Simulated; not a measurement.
Theory: DFT PBE, scalar-relativistic, plane waves, PAW. All cells share a 420 eV cutoff and Γ-centred k meshes spaced about 0.3 Å⁻¹ or finer (0.25 for metals, 2π included). No spin polarisation.

All energies are static (0 K, no zero-point motion).

Two forms of Na₂Ta₂AlSi were relaxed alike.

A.

```
CELL_PARAMETERS angstrom
3.53948 0.00000 0.00000
0.00000 3.53948 0.00000
0.00000 0.00000 11.31828
ATOMIC_POSITIONS crystal
Na 0.50000 0.00000 0.75543
Na 0.00000 0.50000 0.24457
Ta 0.50000 0.00000 0.45631
Ta 0.00000 0.50000 0.54369
Al 0.50000 0.50000 0.00000
Si 0.00000 0.00000 0.00000
```

B.

```
CELL_PARAMETERS angstrom
3.63521 0.00000 0.00000
0.00000 3.63521 0.00000
0.00000 0.00000 8.37876
ATOMIC_POSITIONS crystal
Na 0.50000 0.00000 0.99129
Na 0.00000 0.50000 0.99129
Ta 0.50000 0.50000 0.60620
Ta 0.00000 0.00000 0.41033
Al 0.50000 0.50000 0.28464
Si 0.00000 0.00000 0.71626
```

Question: Which form is favoured at zero pressure, and by what margin per atom?

Answer: B is lower, by 0.40 eV/atom. A has space group P-4m2 (No. 115), 23.6 Å³/atom and no gap on its mesh; B has space group P4mm (No. 99), 18.5 Å³/atom and no gap. Counting Al, Na or Ta atoms around Si (for each partner element, those within 1.25 times its shortest distance or 1.15 times the sum of covalent radii, where it is the nearest in units of that sum or under 1.3), A has Si 8 and B has Si 9. The denser one is the lower, and pressure would at first widen the difference. Even the lower one lies +0.20 eV/atom against the reference forms of the elements (uncorrected), so neither is stable at this level. Both come from trial cells of a structure search, whose lowest cell (P4mm, 22.3 Å³/atom) lies 247 meV/atom below the lower of the two.

Spin–orbit coupling, which can matter for Ta, is left out. B has imaginary phonons (to 39i cm⁻¹ on its k mesh, which matters in a metal), so it may be a saddle point. A kick in its own cell came back all the same. Other cells relaxed within their symmetry can be saddle points. Some types were kept out of the candidates beforehand, so the set may lack a known form.

Wall times, where recorded: PBE cell relaxation (3 runs, 6 atoms), 57 s to 2.3 min each on 1 to 4 threads; PBE phonon run, 5 min on 3 threads. They ran on Arm Neoverse V2. Launch command of the longest: `dft run input.yaml --threads 3 --pin off --max-ram 7680MiB --backend cpu --events-out ev --progress --plain --runs-dir out`. Each time covers all that its run computed. The hosts were shared, so the times are rough. The program was a development build.
